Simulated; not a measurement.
**rocksalt-structured LaTe**

The computed numbers are results of PBE with spin–orbit coupling (two-component spinors) in a plane-wave PAW code at 420 eV, 10×10×10 k-mesh, Gaussian smearing of 0.05 eV. The datasets are the program's generated set soft_2.

```yaml
crystal:
  lattice:
    - [0.00000, 3.24351, 3.24351]
    - [3.24351, 0.00000, 3.24351]
    - [3.24351, 3.24351, 0.00000]
  atoms:
    - { symbol: La, position: [0.50000, 0.50000, 0.50000] }
    - { symbol: Te, position: [0.00000, 0.00000, 0.00000] }
```

The start was a prototype's sites filled with these elements; the Crystallography Open Database holds the compound in this structure.

The cell has space group Fm-3m (read at 0.01 Å). In it the stress is 0.00, 0.00, 0.00, 0.00, 0.00, 0.00 GPa and the largest force component 0.000 eV/Å. Each change below starts from this cell, without further relaxation. Stress is in GPa, positive in compression, in the order xx, yy, zz, yz, xz, xy; energies are counted from the cell above and are free energies with the smearing's entropy, which match forces and stress in a metal.

Q: What happens when atom 2 (Te) is moved by 0.08 Å along y?

A: The energy changes by 16.7 meV per cell, and the force on it along the shift is -0.419 eV/Å (−F/u = 5.23 eV/Å²). Stress: -0.01, 0.38, -0.01, 0.00, 0.00, 0.00.
```tsv
atom	Fx (eV/Å)	Fy	Fz
La1	0.000	0.419	0.000
Te2	0.000	-0.419	0.000
```
In a harmonic crystal the energy would rise by −½F·u = ½ × 5.23 × 0.08² eV = 16.7 meV, which matches.

Q: What stress follows from an engineering strain of -1 % in yy, atoms carried along?

A: 0.15, 1.43, 0.15, 0.00, 0.00, 0.00 GPa; the energy changes by 3.0 meV per cell.
The change of the stress over the strain gives a clamped-atom stiffness of about 143 GPa for this component, a secant value that lies under the elastic constant in tension and over it in compression, by several per cent for each per cent of strain.
In a harmonic crystal the energy would rise by V(½Cε² − σ₀ε), with σ₀ the stress of the unstrained cell, = 3.1 meV, which matches.

Timing: 3 timed runs behind this (inputs of 2 atoms) took 14 to 35 s of wall time each, on 4 threads of Arm Neoverse V2. Launch command: `dft run input.yaml --threads 4 --pin off --max-ram 8192MiB --backend cpu --events-out ev --progress --plain --runs-dir out`. The hosts were shared, and the program was a development build.
